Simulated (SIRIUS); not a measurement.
# TiP in SIRIUS: the effect of Hubbard term

The system is TiP.

```
Ti P
1.0
     0.00000    2.77530    2.77530
     2.77530    0.00000    2.77530
     2.77530    2.77530    0.00000
Ti P
1 1
Direct
  0.50000 0.50000 0.50000
  0.25000 0.25000 0.25000
```

The cell was built by a generator and needn't be a form met in nature.

Alike in all runs:

```yaml
Program: SIRIUS 7.10.0
Task: single point
Functional: PBE
Potentials_or_basis: PseudoDojo 0.4.1 PBE standard (scalar relativistic)
Cutoff: 1152 eV
Density_cutoff: 4606 eV
k_mesh: 8 × 8 × 8
Occupations: fermi-dirac, width 0.05 eV
Spin: no spin polarisation
Libxc_names: "[\"XC_GGA_X_PBE\", \"XC_GGA_C_PBE\"]"
Energy_tol: 1e-08 Ha
Density_tol: 1e-06
Mixer: anderson
Mixing_beta: 0.7
Max_scf: 100
Radial_cutoff_for_the_potentials'_integrals: 6.5 bohr
```

| Hubbard term | pressure (GPa) |
| --- | --- |
| none | 0.0 |
| Ti d U = 2 eV | 1.7 |
| Ti d U = 4 eV | 3.7 |
| Ti d U = 6 eV | 6.0 |
| Ti d U = 8 eV | ? |

Problem. What does the run with Hubbard term Ti d U = 8 eV give?

Solution. Pressure 7.9 GPa.

Worked out: A parabola through the other rows of the pressure, of slope 1.37 GPa per eV there, extrapolates to 8.6 GPa, against the run's 7.9.

Caveats: U without spin polarisation on a metal has little footing (some runs); the U is typed as a test and isn't derived for this compound (some runs).

Wall times with 2 atoms in the input: PBE single point, 44 s; PBE+U single point (4 runs), 57 to 68 s each. They ran on one thread of Arm Neoverse V1. The times give a sense of scale, and aren't a controlled comparison. The hosts were shared, so the times are rough.
